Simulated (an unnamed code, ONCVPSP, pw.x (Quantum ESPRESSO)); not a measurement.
## From atom to crystal: ONCV potential for tungsten

* Element: tungsten
* Generator: ONCVPSP 4.0.1.1 (patched build)
* Type: optimised norm-conserving Vanderbilt (ONCV)
* Functional: PBEsol
* Relativity: scalar-relativistic
* Frozen core: [Kr] 4d10 4f14
* Valence charge: 14
* Reference configuration: 5s2 5p6 5d4 6s2
* Partial waves: 5s+6s: rc 1.70 bohr, ncon 3, nbas 6, qcut 8.8 1/bohr, 2 projectors; 5p: rc 2.05 bohr, ncon 5, nbas 10, qcut 5.3 1/bohr, 2 projectors, debl 2.3 Ha; 5d: rc 1.70 bohr, ncon 3, nbas 7, qcut 9.3 1/bohr, local
* Local potential: the d channel
* Core correction: none

Atomic tests: cutoffs needed: 23 Ha and 27 Ha (the cutoffs (Ha) at which the residual kinetic energy of the hardest occupied pseudo-wave falls to 1 and 0.1 mHa per electron); ghost test: no bound ghost flagged; no localised positive-energy state flagged; largest excitation error: -9.7 meV (all-electron minus pseudo) for 5s2 5p6 5d3 6s0, out of 4 test configurations.

Crystal test: bcc W in pw.x 7.5, no spin, 15³ k-points, Fermi–Dirac smearing 0.01 Ry, cutoffs 65/260 Ry. The reference is all-electron LAPW (unnamed code) with the same functional, mesh and smearing; V0 and B0 come from Birch–Murnaghan fits to the pressures at five volumes. Errors are pseudo minus all-electron; Δ is the rms difference of the E(V) curves that follow from these fits, minima aligned, over ±6 % about the mean V0. Mesh and smearing are coarse, so the numbers serve the comparison and aren't converged zero-temperature values; the lattice is a test structure that the element need not adopt.

| V (Å³/atom) | P all-electron (GPa) | P pseudo (GPa) |
| --- | --- | --- |
| 14.903 | 18.56 | 15.23 |
| 15.295 | 8.81 | 5.82 |
| 15.687 | 0.22 | -2.48 |
| 16.079 | -7.35 | -9.78 |
| 16.471 | -14.00 | -16.21 |

All-electron: a0 = 3.155 Å (V0 = 15.70 Å³/atom), B0 = 321.1 GPa.

Pseudopotential: mean pressure error (GPa): -2.73; a0 (Å): 3.146; a0 error (%): -0.28; B0 error (%): -0.0; Δ (meV/atom): 9.4.

Problem. At the middle volume, how do free energy and pressure move when the wave cutoff is lowered (ecutrho kept at four times it)?

Solution.

```json
{"cutoff (Ry)": "29", "shift of F (meV/atom)": "+2116.9", "shift of P (GPa)": "-70.97"}
{"cutoff (Ry)": "39", "shift of F (meV/atom)": "+319.7", "shift of P (GPa)": "-17.29"}
{"cutoff (Ry)": "52", "shift of F (meV/atom)": "+16.3", "shift of P (GPa)": "-1.38"}
```

The run at the middle volume (120 k-points, 8 iterations) took about 9.6 s on one core of a shared host (AMD EPYC 9R45 96-Core Processor, 96 threads, 376 GiB, load 39).
